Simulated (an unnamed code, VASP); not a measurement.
# Two plane-wave programs on Be

```xyz
1
Lattice="-1.4062 1.4062 1.4062 1.4062 -1.4062 1.4062 1.4062 1.4062 -1.4062" Properties=species:S:1:pos:R:3 pbc="T T T"
Be    0.0000    0.0000    0.0000
```

Alike in both runs: task relaxation of cell and atoms; functional PBE; k mesh 20 × 20 × 20; occupations fermi-dirac, width 0.05 eV; no spin polarisation.

|  | VASP | unnamed code |
| --- | --- | --- |
| version | VASP 6.6.1 | unnamed code |
| potentials or method | VASP PAW PBE potentials, release 64 (Be) | PAW with the unnamed code's earlier generated frozen-core files (soft_1), scalar-relativistic |
| plane-wave cutoff (eV) | 600 | 420 |
| valence electrons in the cell | 2 | 2 |

VASP gave:

* relaxed volume (Å³/atom): 7.82
* relaxed cell length with the largest relative difference (Å): 2.166
* energy change over the relaxation (meV/atom): -313

Problem. Estimate the unnamed code's values.

Solution. Relaxed volume (Å³/atom): 7.81; relaxed cell length with the largest relative difference (Å): 2.165; energy change over the relaxation (meV/atom): -315.

Caveats: the volume moved by over 15 % (VASP).

Run times:

|  | VASP | unnamed code |
| --- | --- | --- |
| wall time | not given | 5.5 s |
| run on | 1 core | 1 thread |
| processor | AMD EPYC 9R45 (Zen 5) | Arm Neoverse V2 |
| launch command | `mpirun -np 1 vasp_std > vasp.out` | `dft run input.yaml --threads 1 --pin off --max-ram 2048MiB --backend cpu --events-out ev --progress --plain --runs-dir out` |

Each run was timed once on a shared host, so it is rough. The unnamed code's time covers its whole relaxation, of 6 steps. The unnamed code was a development build. These times show the scale of the cost.
